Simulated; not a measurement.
# Relaxing beryllium (bcc)

These are results of DFT, PBEsol, plane waves (420 eV) with PAW, scalar-relativistic, not measurements. (PAW data from PBE, frozen cores regenerated.)

k-point mesh 17×17×17, Fermi-Dirac smearing 0.1 eV, no spin polarisation. Cell and atoms relax.

Starting structure:

```
Be
1.0
    -1.26581    1.26581    1.26581
     1.26581   -1.26581    1.26581
     1.26581    1.26581   -1.26581
Be
1
Direct
  0.00000 0.00000 0.00000
```

Problem. What cell does the relaxation end in?

Solution. Im-3m with a = 2.494 Å; 7.75 Å³ per atom against 8.11 at the start (-4.4 %).

Problem. How much energy does the relaxation gain?

Solution. 6.0 meV per atom.

Path of the relaxation (the plane waves are chosen anew near the end, which can shift the energy a little):

```
step  E − E(final) (meV/atom)  V (Å³/atom)  P (GPa)  max force (eV/Å)
   0                     6.02        8.113    -5.20             0.000
   1                     1.19        7.912    -2.41             0.000
   2                    -0.03        7.745     0.15             0.000
   3                    -0.04        7.754     0.00             0.000
   4                     0.00        7.754    -0.01             0.000
```

The PBEsol relaxation behind this took 1.9 s of wall time on 2 threads of Intel Xeon Platinum 8559C (Emerald Rapids). Launch command: `dft run input.yaml --threads 2 --pin off --max-ram 5120MiB --backend cpu --events-out ev --progress --plain --runs-dir out`. The host was shared with other jobs. The program was a development build.
